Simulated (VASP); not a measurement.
## VASP 6.6.1, PBE single-point calculation, YN (strained wurtzite)

INCAR

```
LREAL = .FALSE.
NBANDS = 24
EDIFF = 1E-7
LWAVE = .FALSE.
GGA = PE
SIGMA = 0.02
NELM = 120
LCHARG = .FALSE.
ENCUT = 520
PREC = Accurate
IBRION = -1
ISMEAR = -1
LASPH = .TRUE.
ISIF = 2
NSW = 0
```

KPOINTS

```
KPOINTS created by Atomic Simulation Environment
0
Gamma
12 12 6
0 0 0
```

KPOINTS_OPT

```
special points
6
Reciprocal
0.0000000000 0.0000000000 0.0000000000 1
0.5000000000 0.0000000000 0.0000000000 1
0.3333333333 0.3333333333 0.0000000000 1
0.0000000000 0.0000000000 0.5000000000 1
0.5000000000 0.0000000000 0.5000000000 1
0.3333333333 0.3333333333 0.5000000000 1
```

POSCAR

```
Y  N
 1.0000000000000000
     4.0188461938385673    0.0000000000000000    0.0000000000000000
    -2.0094230969192837    3.4804228977665996    0.0000000000000000
     0.0000000000000000    0.0000000000000000    4.7081446773000000
 Y   N
   2   2
Cartesian
  0.0000000000000001  2.3202819318443995 -0.2938619282186695
  2.0094230969192837  1.1601409659221997  2.0602104104313308
  0.0000000000000001  2.3202819318443995  2.0594161822061703
  2.0094230969192837  1.1601409659221997  4.4134885208561698
```

VASP ran with the recommended PBE PAW datasets (32 valence electrons in the cell).

Command

```
mpirun -np 1 vasp_std
```

From OUTCAR

```
k-points           NKPTS =     76   k-points in BZ     NKDIM =     76   number of bands    NBANDS=     24

   NELECT =      32.0000    total number of electrons

   dimension x,y,z NGX =    30 NGY =   30 NGZ =   36
   dimension x,y,z NGXF=    60 NGYF=   60 NGZF=   72

  energy-cutoff  :      520.00
  volume of cell :       65.85
      direct lattice vectors                 reciprocal lattice vectors
     4.018846194  0.000000000  0.000000000     0.248827637  0.143660703  0.000000000
    -2.009423097  3.480422898  0.000000000     0.000000000  0.287321406  0.000000000
     0.000000000  0.000000000  4.708144677     0.000000000  0.000000000  0.212397891

 k-points in reciprocal lattice and weights: KPOINTS created by Atomic Simulation Env
   0.00000000  0.00000000  0.00000000       0.001
   0.08333333  0.00000000  0.00000000       0.007
   0.16666667  0.00000000  0.00000000       0.007
   0.25000000  0.00000000  0.00000000       0.007
   0.33333333  0.00000000  0.00000000       0.007
   0.41666667  0.00000000  0.00000000       0.007
   0.50000000  0.00000000  0.00000000       0.003
   0.08333333  0.08333333  0.00000000       0.007
   ...

 E-fermi :   3.7376

 k-point     1 :       0.0000    0.0000    0.0000
  band No.  band energies     occupation
      1     -37.3895      2.00000
      2     -37.1866      2.00000
      3     -17.9327      2.00000
      4     -17.5460      2.00000
      5     -17.5460      2.00000
      6     -17.1930      2.00000
      7     -17.1930      2.00000
      8     -16.9714      2.00000
      9      -9.4619      2.00000
     10      -9.1754      2.00000
     11       1.0403      2.00000
     12       1.0403      2.00000
     13       1.3136      2.00000
     14       1.3136      2.00000
     15       2.3914      2.00000
     16       3.4519      2.00000
     17       5.1464      0.00000
     18       6.3027      0.00000
     19       6.3027      0.00000
     20       9.2630      0.00000
     21       9.5525      0.00000
     22       9.5525      0.00000
     23      10.1553      0.00000
     24      11.1702      0.00000

 k-point     2 :       0.0833    0.0000    0.0000
  band No.  band energies     occupation
      1     -37.3855      2.00000
      2     -37.1887      2.00000
      3     -17.9177      2.00000
      4     -17.5674      2.00000
      5     -17.5561      2.00000
      6     -17.2225      2.00000
      7     -17.1910      2.00000
      8     -16.9855      2.00000
      9      -9.4070      2.00000
     10      -9.1345      2.00000
     11       0.9395      2.00000
     12       1.1183      2.00000
     13       1.3120      2.00000
     14       1.3742      2.00000
     15       2.3762      2.00000
     16       3.3693      2.00000
     17       5.4477      0.00000
     18       6.2036      0.00000
     19       6.3609      0.00000
     20       9.2829      0.00000
     21       9.4109      0.00000
     22       9.7026      0.00000
     23      10.3125      0.00000
     24      10.8134      0.00000

 k-point     3 :       0.1667    0.0000    0.0000
  band No.  band energies     occupation
      1     -37.3739      2.00000
      2     -37.1949      2.00000
      3     -17.8741      2.00000
      4     -17.6252      2.00000
      5     -17.5823      2.00000
      6     -17.3008      2.00000
      7     -17.1865      2.00000
      8     -17.0265      2.00000
      9      -9.2590      2.00000
     10      -9.0247      2.00000
     11       0.7431      2.00000
     12       1.3202      2.00000
     13       1.3383      2.00000
     14       1.5488      2.00000
     15       2.3374      2.00000
     16       3.1616      2.00000
     17       5.9676      0.00000
     18       6.2086      0.00000
     19       6.4550      0.00000
     20       9.2552      0.00000
     21       9.2607      0.00000
     22      10.0791      0.00000
     23      10.0837      0.00000
     24      10.5952      0.00000

 k-point     4 :       0.2500    0.0000    0.0000
  band No.  band energies     occupation
      1     -37.3564      2.00000
      2     -37.2051      2.00000
      3     -17.8067      2.00000
      4     -17.7032      2.00000
      5     -17.6162      2.00000
      6     -17.4028      2.00000
      7     -17.1821      2.00000
      8     -17.0906      2.00000
      9      -9.0617      2.00000
     10      -8.8800      2.00000
     11       0.6070      2.00000
     12       1.3672      2.00000
     13       1.6484      2.00000
     14       1.8232      2.00000
     15       2.2923      2.00000
     16       2.9059      2.00000
     17       5.6999      0.00000
     18       6.4556      0.00000
     19       6.9903      0.00000
     20       8.9082      0.00000
     21       9.3834      0.00000
     22       9.8603      0.00000
     23       9.9778      0.00000
     24      10.7053      0.00000

 k-point     5 :       0.3333    0.0000    0.0000
  band No.  band energies     occupation
      1     -37.3357      2.00000
      2     -37.2185      2.00000
      3     -17.7802      2.00000
      4     -17.7239      2.00000
      5     -17.6482      2.00000
      6     -17.4995      2.00000
      7     -17.1796      2.00000
      8     -17.1699      2.00000
      9      -8.8689      2.00000
     10      -8.7431      2.00000
     11       0.5926      2.00000
     12       1.4650      2.00000
     13       1.9488      2.00000
     14       2.1756      2.00000
     15       2.2606      2.00000
     16       2.6653      2.00000
     17       5.4730      0.00000
     18       6.3638      0.00000
     19       6.7889      0.00000
     20       9.3105      0.00000
     21       9.4688      0.00000
     22       9.7454      0.00000
     23       9.9092      0.00000
     24      10.0647      0.00000

 k-point     6 :       0.4167    0.0000    0.0000
  band No.  band energies     occupation
      1     -37.3163      2.00000
      2     -37.2326      2.00000
      3     -17.8362      2.00000
      4     -17.6707      2.00000
      5     -17.6431      2.00000
      6     -17.5670      2.00000
      7     -17.2481      2.00000
      8     -17.1785      2.00000
      9      -8.7276      2.00000
     10      -8.6512      2.00000
     11       0.6585      2.00000
     12       1.5808      2.00000
     13       2.1639      2.00000
     14       2.2585      2.00000
     15       2.4819      2.00000
     16       2.4984      2.00000
     17       5.3252      0.00000
     18       6.1608      0.00000
     19       6.2681      0.00000
     20       8.7782      0.00000
     21       9.3229      0.00000
     22      10.1284      0.00000
     23      10.2588      0.00000
     24      10.8209      0.00000

 k-point     7 :       0.5000    0.0000    0.0000
  band No.  band energies     occupation
      1     -37.3071      2.00000
      2     -37.2397      2.00000
      3     -17.8566      2.00000
      4     -17.6787      2.00000
      5     -17.6039      2.00000
      6     -17.5910      2.00000
      7     -17.2864      2.00000
      8     -17.1783      2.00000
      9      -8.6736      2.00000
     10      -8.6215      2.00000
     11       0.7006      2.00000
     12       1.6363      2.00000
     13       2.2439      2.00000
     14       2.2750      2.00000
     15       2.3999      2.00000
     16       2.6323      2.00000
     17       5.2741      0.00000
     18       5.8911      0.00000
     19       6.2301      0.00000
     20       8.5706      0.00000
     21       9.1029      0.00000
     22      10.2940      0.00000
     23      10.3681      0.00000
     24      10.7326      0.00000

 k-point     8 :       0.0833    0.0833    0.0000
  band No.  band energies     occupation
      1     -37.3777      2.00000
      2     -37.1929      2.00000
      3     -17.8884      2.00000
      4     -17.6036      2.00000
      5     -17.5778      2.00000
      6     -17.2749      2.00000
      7     -17.1889      2.00000
      8     -17.0131      2.00000
      9      -9.3055      2.00000
     10      -9.0591      2.00000
     11       0.7987      2.00000
     12       1.2279      2.00000
     13       1.3589      2.00000
     14       1.4841      2.00000
     15       2.3494      2.00000
     16       3.2260      2.00000
     17       5.9760      0.00000
     18       5.9901      0.00000
     19       6.4930      0.00000
     20       9.2500      0.00000
     21       9.2833      0.00000
     22       9.9830      0.00000
     23      10.2421      0.00000
     24      10.6603      0.00000

 ...

  Total        1.5595032      1.5595032      6.2540488      0.0000000      0.0000000      0.0000000
  in kB       37.9414262     37.9414262    152.1558479      0.0000000      0.0000000      0.0000000
  external PRESSURE =      76.0129001 kB  Pullay stress =       0.0000000 kB

 POSITION                                       TOTAL-FORCE (eV/Angst)
 -----------------------------------------------------------------------------------
      0.00000      2.32028      4.41428         0.000000     -0.000000     -0.003103
      2.00942      1.16014      2.06021         0.000000      0.000000     -0.003103
      0.00000      2.32028      2.05942        -0.000000     -0.000000      0.003103
      2.00942      1.16014      4.41349        -0.000000      0.000000      0.003103
 -----------------------------------------------------------------------------------
    total drift:                                0.000000      0.000000      0.000012

  FREE ENERGIE OF THE ION-ELECTRON SYSTEM (eV)
  ---------------------------------------------------
  free  energy   TOTEN  =       -35.9754532988 eV

  energy  without entropy=      -35.9754532978  energy(sigma->0) =      -35.97545330
```

* gap between bands v and c: 0.58 eV
* least direct gap: 1.02 eV
* pressure: 7.6 GPa

Band v is the last that the valence electrons fill when counted band by band, and c is the next.

The run took about 1.9 min on one core of a shared host (Intel Xeon Platinum 8488C) and held 0.29 GiB at most.
